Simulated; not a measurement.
**An added O started as a split pair with an O atom in anatase TiO2, 109 atoms, charge 0**

All numbers come from an electronic-structure code (PAW, plane waves, no spin–orbit coupling) at the single k point (¼, ¼, ¼) without its symmetry partners. The atoms were relaxed with PBEsol in a fixed cell; other functionals are single points on those atoms unless said otherwise. The valence top and gap of the host come from its small cell on a dense mesh, with the band extrema sought between the mesh points, lined up by the mean potential, PBEsol gap 2.10 eV, HSE06 gap 3.65 eV, r²SCAN gap 2.54 eV.

Cell: a = 11.311 Å, b = 11.311 Å, c = 9.548 Å, α = 90.00°, β = 90.00°, γ = 90.00°.

Nearest atoms after relaxation, from the placed atom (for vacancies from the middle of the vacant sites): O at 1.44 Å, Ti at 2.11 Å, Ti at 2.12 Å, Ti at 2.12 Å, O at 2.54 Å, O at 2.54 Å, O at 2.55 Å, O at 2.55 Å.

Chemical potentials μ are those of reference phases of the elements at zero temperature by the same functional (the usual solids, diamond for C, grey Sn, and the molecules H2, N2, O2, F2, Cl2, Br2 and S8).

| functional | E(defect) − E(host) − Σ nμ + q·E_VBM (eV) | monopole (eV) | alignment (eV) | formation energy at E_F = VBM (eV) | moment (μB) | wall time, shared host |
| --- | --- | --- | --- | --- | --- | --- |
| PBEsol | 1.13 | 0.00 | 0.00 | 1.13 | 0 (no spin) | 8.9 s on NVIDIA GB200 (relaxation) |

Q: Estimate the formation energy and moment that HSE06 gives on these atoms.

A: 1.71 eV at E_F = VBM, moment 0 (no spin). r²SCAN gives 1.42 eV.

HSE06 one-electron levels near the gap (the ten most localised at most), from the host's valence top:

```csv
level (eV),spin,filling,atoms sharing it,element of the atom with most weight
-0.29,both,2.00,48.1,spread
-0.28,both,2.00,45.0,spread
-0.27,both,2.00,51.3,spread
-0.21,both,2.00,46.1,spread
-0.14,both,2.00,51.7,spread
-0.09,both,2.00,33.7,spread
-0.07,both,2.00,39.9,spread
```

r²SCAN one-electron levels near the gap (the ten most localised at most), from the host's valence top:

```csv
level (eV),spin,filling,atoms sharing it,element of the atom with most weight
-0.30,both,2.00,56.6,spread
-0.29,both,2.00,49.3,spread
-0.28,both,2.00,48.2,spread
-0.27,both,2.00,50.3,spread
-0.26,both,2.00,48.5,spread
-0.19,both,2.00,47.0,spread
-0.14,both,2.00,52.4,spread
-0.08,both,2.00,34.6,spread
-0.06,both,2.00,33.1,spread
```

All elements are taken at their own reference at once; growth conditions shift these energies, within the limits that competing phases set.

One k point and a cell of this size can leave errors of several tenths of an eV in such numbers.
